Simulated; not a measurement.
Input

```yaml
crystal:
  lattice:
    - [3.4293029696, 0.0, 0.0]
    - [-1.7146514848, 2.9698634889, 0.0]
    - [0.0, 0.0, 5.7246098906]
  atoms:
    - { symbol: Sn, position: [0.3333333333, 0.6666666667, 0.25] }
    - { symbol: Sn, position: [0.6666666667, 0.3333333333, 0.75] }
hamiltonian:
  xc: r2scan
  pseudopotentials:
    kind: paw
    paw:
      Sn: "pseudopotentials/Sn.paw"
basis:
  ecutwfc: 500
  fft_grid_basis: typed
kpoints:
  mp_grid: { grid: [12, 12, 7], shift: [0, 0, 0] }
magnetization:
  spin_polarized: false
scf:
  occupations: { method: fermi_dirac, width: 0.1 }
  lower_state_search: "off"
output:
  stress: true
```

and its output:

```
Engine: dft, x86_64-unknown-linux-gnu
Pseudopotentials: kind: paw
Pseudopotential: Sn, paw, valence charge 14, recommended cutoff 500 eV (meta_gga) 
Functional definition: r2SCAN
  parameter k0 = 0.174
  parameter k1 = 0.065
  parameter a1 = 4.9479
  exchange = r2scan_x(k0 = k0, k1 = k1, a1 = a1)
  correlation = r2scan_c
Crystal: 2 atoms, lattice volume = 58.303 Å³
Basis set: ecut = 500 eV, 1509 PW (Γ), exchange–correlation on 108×108×180 points (64 copies of the dense FFT grid, shifted against one another)
Bands: 18, of which v1, the nominal top of the filled ones, is band 14 counted from 1 (13 counted from 0)
Symmetry: 24 space group operations
Space group: P63/mmc (ITA 194), of the structure as read, at distance tolerance 3.9e-5 Å
k-points: 76 of 1008
Non-local potential: Sn, projectors of the file, l = 0: 2, l = 1: 2, l = 2: 2, l = 3: 2
PAW form: soft (Blöchl's): semilocal exchange-correlation on the pseudo side does not see the compensation charge
PAW frozen core: Sn, regenerated for the run's functional (the file was generated under x = pbe(κ = 0.804, μ = 0.2195149727645171), c = pbe(β = 0.06672455060314922))
PAW one-centre angular grid: Sn, 590 points (default); XC on 249 of its mesh's 2787 points in the sphere
Initial density: superposition of atomic densities (neutral atoms: chi_scale 0, normalization atom), corrected by the library's trained network
Initial wavefunctions: pseudopotential atomic-orbital guess
Functional: x = r2scan, c = r2scan; τ floored in thin density (d = 2e-4 eV/Å³)
SCF iter   1: F=-12076.751062 eV  HF=-12076.742584 eV  |F-HF|=8.48e-3  |Δ(HF+E_count)|=         —  Δρ=4.85e-3  dr2=5.97e-3  dr2_τ=2.08e-4  ethr=1.77e-3  ⟨swp⟩=5.5  Hψ=7054  notcnv=0
SCF iter   2: F=-12076.752323 eV  HF=-12076.751398 eV  |F-HF|=9.26e-4  |Δ(HF+E_count)|=   8.81e-3  Δρ=2.39e-3  dr2=1.53e-3  dr2_τ=4.72e-5  ethr=2.13e-5  ⟨swp⟩=2.8  Hψ=3532  notcnv=0  defer=8
SCF iter   3: F=-12076.752601 eV  HF=-12076.752439 eV  |F-HF|=1.63e-4  |Δ(HF+E_count)|=   1.04e-3  Δρ=6.76e-4  dr2=1.81e-4  dr2_τ=5.07e-6  ethr=5.47e-6  ⟨swp⟩=2.0  Hψ=1978  notcnv=0  defer=8
SCF iter   4: F=-12076.752651 eV  HF=-12076.752617 eV  |F-HF|=3.32e-5  |Δ(HF+E_count)|=   1.78e-4  Δρ=1.84e-4  dr2=2.43e-5  dr2_τ=8.49e-8  ethr=6.47e-7  ⟨swp⟩=3.0  Hψ=2829  notcnv=0  defer=9
SCF iter   5: F=-12076.752656 eV  HF=-12076.752654 eV  |F-HF|=1.92e-6  |Δ(HF+E_count)|=   3.66e-5  Δρ=4.52e-5  dr2=1.78e-6  dr2_τ=1.85e-8  ethr=8.69e-8  ⟨swp⟩=2.0  Hψ=1686  notcnv=0  defer=9
SCF iter   6: F=-12076.752656 eV  HF=-12076.752656 eV  |F-HF|=1.40e-7  |Δ(HF+E_count)|=   2.16e-6  Δρ=1.33e-5  dr2=1.03e-7  dr2_τ=2.35e-9  ethr=6.37e-9  ⟨swp⟩=3.0  Hψ=2652  notcnv=0  defer=9
SCF iter   7: F=-12076.752656 eV  HF=-12076.752656 eV  |F-HF|=6.68e-9  |Δ(HF+E_count)|=   1.90e-7  Δρ=3.24e-6  dr2=7.75e-9  dr2_τ=3.40e-11  ethr=3.57e-10  ⟨swp⟩=4.9  Hψ=4313  notcnv=0
SCF 1 converged in 7 iterations: F = -12076.752656 eV  dr2 = 7.75e-9
SCF converged after 7 iterations
Free energy (F): -12076.752656 eV
Harris-Foulkes:  -12076.752656 eV  (|F-HF|=6.68e-9)
Internal energy: -12076.703883 eV  (E = F + TS)
E sigma→0 (E₀):  -12076.728270 eV
Entropy (-TS):   -0.048773 eV (-24.387 meV/atom)
Fermi energy:    9.794747 eV
--- Per-component energies (eV) ---
  E_band       = -206.846145
  E_kinetic    = 369.384370
  E_local      = -1744.682116  (includes V_loc(G=0)·N_el)
  E_nonlocal   = -66.525572
  E_hartree    = 1075.845366
  E_xc         = -749.109806
  E_vxc        = -208.688631  (∫ρ·V_xc dr)
  E_paw        = -8314.678454  (= ΣΔE_a)
  E_vpaw       = -721.564854  (= ΣTr[D̂ρ^β])
  E_aug_tail   = -0.000001  (compensation charges beyond the density's cutoff)
  E_vtau       = 13.542556  (kinetic-family band-sum trace: ∫τ·v_τ [+ j·A + Jᵃ·Aᵃ] dr)
  E_ewald      = -2648.408310
  E_core_change = 1.470640  (= ΣΔE_core)
  E_smearing   = -0.048773  (= −TS)
  E_closure    = -0.000000  (closes the sum)
  Σ components = -12076.752656   (vs F -12076.752656, Δ=0.00e0)
--- Stress (GPa, compression-positive) ---
       -3.039238       0.000000       0.000000
       -0.000000      -3.039238       0.000000
        0.000000       0.000000      -3.651349
  P = ⅓ Tr σ = -3.2433 GPa (-32.433 kbar)
```

Launched by

```sh
dft run input.yaml --threads 1 --pin off --max-ram 3584MiB --backend cpu --events-out ev --progress --plain --runs-dir out
```

On 1 thread of Intel(R) Xeon(R) Platinum 8259CL CPU @ 2.50GHz (Skylake/Cascade Lake) (shared host) this took about 12 s of wall time and 12 s of CPU time.
